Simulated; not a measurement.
Method: DFT PBE, scalar-relativistic, plane waves, PAW. All cells share a 420 eV cutoff and Γ-centred k meshes spaced at most about 0.3 Å⁻¹ (about 0.25 or finer for metals, 2π included). No spin polarisation.

These are static total energies at zero pressure.

Two relaxed structures of SrIn2Te2S2:

A. Space group Amm2 (No. 38), orthorhombic, a = 5.072 Å, b = 7.267 Å, c = 11.229 Å. Around Sr lie 4 S at 3.10 Å, 3 Te at 3.25–3.38 Å and 3 In at 3.92–4.14 Å; In on its first site has 2 Te at 3.17 Å, 4 S at 3.32 Å, 2 In at 3.57 Å, 1 Te at 3.85 Å, 3 Sr at 3.92–4.14 Å and 2 Te at 4.04 Å; In on its second site has 2 S at 2.51 Å, 2 Te at 2.86 Å, 2 In at 3.57 Å and 2 Te at 3.82 Å; Te on its first site has 2 In at 2.86 Å, 1 Sr at 3.25 Å, 1 In at 3.85 Å and 2 In at 4.04 Å; S has 1 In at 2.51 Å, 2 Sr at 3.10 Å, 2 Te at 3.27–3.42 Å, 2 In at 3.32 Å and 1 S at 3.40 Å; 1 more site not described.

B. Space group C2 (No. 5), monoclinic, a = 12.636 Å, b = 6.011 Å, c = 6.953 Å, β = 116.5°. Sr is surrounded by 2 S at 2.96 Å and 4 Te at 3.51–3.52 Å; In has 2 S at 2.47–2.55 Å and 2 Te at 2.86–2.87 Å; Te has 2 In at 2.86–2.87 Å and 2 Sr at 3.51–3.52 Å; S has 2 In at 2.47–2.55 Å and 1 Sr at 2.96 Å.

Task: Which is lower in energy, and by how much?

Result: B is lower, by 252 meV/atom. A has space group Amm2 (No. 38), 29.6 Å³/atom and no gap on its mesh; B has space group C2 (No. 5), 33.8 Å³/atom and a gap of 1.58 eV. Counting S or Te atoms around In and Sr (for each partner element, those within 1.25 times its shortest distance or 1.15 times the sum of covalent radii, where it is the nearest in units of that sum or under 1.3; a plus sign parts groups by distance over the sum of covalent radii; a slash parts the counts of unlike sites), A has Sr 7, In 2+1/4 and B has Sr 6, In 4. The lower one is the more open, so pressure narrows the difference. Origin: A, invented; B, invented, then shaken at random and relaxed again.

Spin–orbit coupling, which can matter for Te, is left out. Kohn–Sham gaps at this level usually fall short of measured ones. The missing spin–orbit coupling can work the other way here. Cells relaxed within their symmetry can be saddle points.
